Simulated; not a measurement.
Theory: DFT PBE, scalar-relativistic, plane waves, PAW. Settings: cutoff 420 eV, Γ-centred meshes spaced at most about 0.3 Å⁻¹, and about 0.25 Å⁻¹ or finer for metals (2π included), Gaussian smearing. No spin polarisation.

All energies are static (0 K, no zero-point motion).

Compare these two cells of PtAu2Se4, each relaxed at this level.

A.

```xyz
7
Lattice="7.1206 0.0000 0.0000 0.0000 3.7653 0.0000 -1.9676 0.0000 6.9622" Properties=species:S:1:pos:R:3 pbc="T T T"
Pt    0.0000    0.0000    0.0000
Se   -0.3265    0.0000    5.0507
Se    3.8142    1.8827    5.9035
Se    1.3388    1.8827    1.0587
Se    5.4795    0.0000    1.9115
Au    3.5603    1.8827    0.0000
Au   -0.9838    1.8827    3.4811
```

B.

```xyz
7
Lattice="3.9570 -5.4954 0.0000 3.9570 5.4954 0.0000 0.0000 0.0000 3.7843" Properties=species:S:1:pos:R:3 pbc="T T T"
Pt    0.0000    0.0000    0.0000
Se    3.9570   -2.9816    0.0000
Se    1.6769    0.0000    1.8921
Se    6.2371    0.0000    1.8921
Se    3.9570    2.9816    0.0000
Au    1.9785   -2.7477    1.8921
Au    1.9785    2.7477    1.8921
```

**Question.** Which would you expect to be lower, and how large is the difference?

**Answer.** A is lower, by 77 meV/atom. A has space group P2/m (No. 10), 26.7 Å³/atom and a gap of 0.08 eV on its mesh; B has space group Cmmm (No. 65), 23.5 Å³/atom and no gap. Counting Se atoms around Au and Pt (those within 1.25 times the shortest such distance or 1.15 times the sum of covalent radii; a slash parts the counts of unlike sites), A has Pt 6, Au 2/4 and B has Pt 6, Au 6. The lower one is the more open, so pressure narrows the difference. In A, around Pt lie 6 Se at 2.52–2.54 Å; Se on its first site is surrounded by 1 Pt at 2.52 Å and 2 Au at 2.54 Å; Au on its first site has 2 Se at 2.46 Å; 2 more sites not described. In B, around Pt lie 6 Se at 2.51–2.53 Å; around Se on a site of symmetry m2m lie 1 Pt at 2.51 Å and 4 Au at 2.75 Å; Au is surrounded by 6 Se at 2.75–2.76 Å; 1 more site not described. Origin: A, invented, then shaken at random and relaxed again; B, invented.

These runs have no spin–orbit coupling, which can matter for Au and Pt. Kohn–Sham gaps at this level usually fall short of measured ones. Cells relaxed within their symmetry can be saddle points.
